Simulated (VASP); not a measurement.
A run of VASP 6.6.1:

Contents of INCAR:

```
ALGO = Normal
EDIFF = 1E-6
ENCUT = 520
GGA = PS
ISIF = 2
ISMEAR = 0
ISPIN = 2
LASPH = True
LCHARG = False
LDAU = True
LDAUJ = 0 0
LDAUL = 2 -1
LDAUPRINT = 1
LDAUTYPE = 2
LDAUU = 3 0
LMAXMIX = 4
LORBIT = 11
LREAL = False
LWAVE = False
MAGMOM = 0.6 0.6 0 0
NELM = 100
NUPDOWN = 1
PREC = Accurate
SIGMA = 0.05
```

The input KPOINTS:

```
k-points
0
Gamma
  6 6 5
```

File POSCAR:

```
CuN
1.0
    3.3738530700      0.0000000000      0.0000000000
    0.0000000000      3.3738530700      0.0000000000
    0.0000000000      0.0000000000      4.2004549800
Cu N
2 2
Direct
    0.0000000000      0.5000000000      0.0000000000
    0.5000000000      0.0000000000      0.5000000000
    0.0000000000      0.0000000000      0.2500000000
    0.0000000000      0.0000000000      0.7500000000
```

Potentials or basis: VASP PAW PBE potentials, release 64 (Cu, N).

Command:

```sh
$ cat potpaw_PBE.64/Cu/POTCAR potpaw_PBE.64/N/POTCAR > POTCAR
$ mpirun -np 1 vasp_std > vasp.out
```

Hardware: 1 thread of AMD EPYC 7R13 Processor (Zen 3), on a shared host.

Task: How long does it take, and how much memory?

Result: It took 60 s on 1 thread of AMD EPYC 7R13 Processor (Zen 3), with other jobs on the host, peak memory 0.17 GiB. Counts: scf iterations 15, k points 30.
